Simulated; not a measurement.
Sb started on a Si site next to a Si vacancy in α-quartz SiO2, 71 atoms, charge −1

All numbers come from an electronic-structure code (PAW, plane waves, no spin–orbit coupling) at the single k point (¼, ¼, ¼) without its symmetry partners. The atoms were relaxed with PBEsol in a fixed cell; other functionals are single points on those atoms unless said otherwise. The valence top and gap of the host come from its small cell on a dense mesh, with the band extrema sought between the mesh points, lined up by the mean potential, PBEsol gap 5.72 eV, HSE06 gap 7.67 eV, r²SCAN gap 6.49 eV. The charge correction uses an assumed dielectric constant of 4.5.

Cell: a = 9.902 Å, b = 9.902 Å, c = 10.886 Å, α = 90.00°, β = 90.00°, γ = 120.00°.

Nearest atoms after relaxation, from the placed atom (for vacancies from the middle of the vacant sites): O at 1.92 Å, O at 1.95 Å, O at 1.95 Å, O at 2.00 Å, O at 2.02 Å, O at 2.95 Å, Si at 3.20 Å, Si at 3.39 Å.

Chemical potentials μ are those of reference phases of the elements at zero temperature by the same functional (the usual solids, diamond for C, grey Sn, and the molecules H2, N2, O2, F2, Cl2, Br2 and S8).

| functional | E(defect) − E(host) − Σ nμ + q·E_VBM (eV) | monopole (eV) | alignment (eV) | formation energy at E_F = VBM (eV) | moment (μB) | wall time, shared host |
| --- | --- | --- | --- | --- | --- | --- |
| PBEsol | 19.54 | 0.47 | -0.24 | 19.77 | 0 (no spin) | 64 s on NVIDIA H100 (relaxation) |

Q: Estimate the formation energy and moment that HSE06 gives on these atoms.

A: 22.34 eV at E_F = VBM (22.11 eV before the monopole term 0.47 eV and the alignment -0.24 eV), moment 0 (no spin). r²SCAN gives 21.33 eV.

HSE06 one-electron levels near the gap (the ten most localised at most), from the host's valence top, not corrected for the charge's images:

```csv
level (eV),spin,filling,atoms sharing it,element of the atom with most weight
-0.17,both,2.00,10.0,O
-0.05,both,2.00,12.8,O
0.09,both,2.00,8.1,O
0.17,both,2.00,9.2,O
0.26,both,2.00,7.2,O
0.39,both,2.00,8.1,O
0.47,both,2.00,8.2,O
0.93,both,2.00,5.8,O
5.06,both,0.00,6.2,Sb
7.60,both,0.00,6.7,O
```

r²SCAN one-electron levels near the gap (the ten most localised at most), from the host's valence top, not corrected for the charge's images:

```csv
level (eV),spin,filling,atoms sharing it,element of the atom with most weight
-0.16,both,2.00,9.2,O
-0.04,both,2.00,12.3,O
0.10,both,2.00,7.8,O
0.17,both,2.00,8.6,O
0.26,both,2.00,6.3,O
0.40,both,2.00,9.4,O
0.49,both,2.00,7.2,O
0.92,both,2.00,5.8,O
3.85,both,0.00,6.5,Sb
6.06,both,0.00,4.2,O
```

All elements are taken at their own reference at once; growth conditions shift these energies, within the limits that competing phases set.

One k point and a cell of this size can leave errors of several tenths of an eV in such numbers.
